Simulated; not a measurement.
## Charge transition levels of an Al vacancy in wurtzite AlN

Supercell of 95 atoms (a = 9.341 Å, b = 10.787 Å, c = 9.967 Å, α = 90.00°, β = 90.00°, γ = 90.00°), the single k point (¼, ¼, ¼) without its symmetry partners, the program with PAW and plane waves, without spin–orbit coupling. Each charge state was relaxed with PBEsol; other functionals are single points on PBEsol atoms; where several starts ran, each row takes the lowest. The valence top and gap of the host come from its small cell on a dense mesh, with the band extrema sought between the mesh points, lined up by the mean potential. Energies hold the monopole and alignment terms (assumed dielectric constant 8.5) and put the Fermi level at the host's valence top.

PBEsol (host gap 4.09 eV):

| charge | energy less that of q = 0 (eV) | moment (μB) | nearest atoms to the placed atom or the middle of the vacant sites (Å) |
| --- | --- | --- | --- |
| 0 | 0.000 | 3.0 | N 2.09, N 2.09, N 2.09, N 2.11 |
| −2 | 2.639 | 1.0 | N 2.08, N 2.11, N 2.11, N 2.15 |
| −3 | 4.975 | 0 (no spin) | N 2.08, N 2.08, N 2.11, N 2.22 |

(1) Where do the PBEsol transition levels lie? A level (q/q′) is [E(q′) − E(q)]/(q − q′).

HSE06 (host gap 5.54 eV):

```tsv
charge	energy less that of q = 0 (eV)	moment (μB)	nearest atoms to the placed atom or the middle of the vacant sites (Å)
0	0.000	3.0	N 2.09, N 2.09, N 2.09, N 2.11
−3	7.455	0 (no spin)	N 2.08, N 2.08, N 2.11, N 2.22
```

(2) Where do the HSE06 transition levels lie? A level (q/q′) is [E(q′) − E(q)]/(q − q′).

Semilocal functionals tend to spread a hole or an electron that a hybrid traps, and a hybrid on PBEsol atoms lacks the distortion that traps it.

The alignment term reaches 0.51 eV here, and the levels are uncertain by a good part of that.

## Answers

(1) Among the charges computed, from the valence top: (0/−2) at 1.32 eV, across charges that are missing here (it is a level only if those are never the lowest); (−2/−3) at 2.34 eV.

(2) Among the charges computed, from the valence top: (0/−3) at 2.48 eV, across charges that are missing here (it is a level only if those are never the lowest).

The aluminium vacancy behaves as a deep acceptor: among the charges computed, the triply negative state is lowest for Fermi levels in the upper gap with both functionals. Removing aluminium leaves three holes in the nitrogen 2p dangling bonds around the site. In the neutral state, the moment of 3.0 μB fits parallel spins in nearly degenerate orbitals, favoured by exchange; at −2, the remaining hole gives 1.0 μB. These compact orbitals lie above the bonding valence states, and Coulomb repulsion makes each further electron costlier, which probably explains why the last PBEsol level lies near mid-gap. The surrounding nitrogen atoms sit farther from the vacant site than a normal Al–N bond length, as expected once the cation's attraction is lost.

Both host gaps fall short of the measured one, probably because even the hybrid contains too little exact exchange for so ionic a nitride, so depths below the conduction band are less secure. Compensation of donors in n-type material is plausible, but its extent would require formation energies.

Wall time of the runs, where recorded: PBEsol relaxation (3 runs, 95 atoms), 3.9 to 6.2 s each on one NVIDIA GB200 GPU, with 8 threads; PBEsol single point (2 runs), 0.7 to 31 s each on 7 threads; HSE06 single point (5 runs), 11 s to 5.6 min each on 7 to 8 threads, plus one NVIDIA GB200 or GB300 GPU for 3 of the runs. They ran on 7 to 8 threads of Arm Neoverse V2 (where recorded), plus one NVIDIA GB200 or GB300 GPU for 6 of the runs. Each time covers all that its run computed. Some machines were shared, and the program was a development build.
